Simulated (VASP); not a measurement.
PRu: single point with PBE

Crystal: PRu.

```
Ru P
1.0
     0.00000    2.43636    2.43636
     2.43636    0.00000    2.43636
     2.43636    2.43636    0.00000
Ru P
1 1
Direct
  0.00000 0.00000 0.00000
  0.50000 0.50000 0.50000
```

Measurements of this composition are mostly on another form, of space group No. 62.

```yaml
Program: VASP 6.6.1
Task: single point
Functional: PBE
Potentials_or_basis: VASP PAW PBE potentials, release 64 (Ru_pv, P)
Cutoff: 520 eV
k_mesh: 15 × 15 × 15
Occupations: fermi-dirac, width 0.08 eV
Spin: non-collinear spin, zero start, spin-orbit coupling
Starting_moments: "[[0.0, 0.0, 0.0], [0.0, 0.0, 0.0]] μB"
```

| Property | Result |
| --- | --- |
| Pressure | 0.2 GPa |
| Net moment | 0.00 μB per cell |
| Valence electrons inside the program's atomic spheres | Ru 12.73; P 2.45 |

Moments on the atoms (μB; x, y, z):
```
Ru  0.00 0.00 0.00
P   0.00 0.00 0.00
```

Run time: 5.1 min on 1 thread of Intel(R) Xeon(R) Platinum 8488C (Sapphire Rapids) (shared host), peak memory 0.35 GiB.
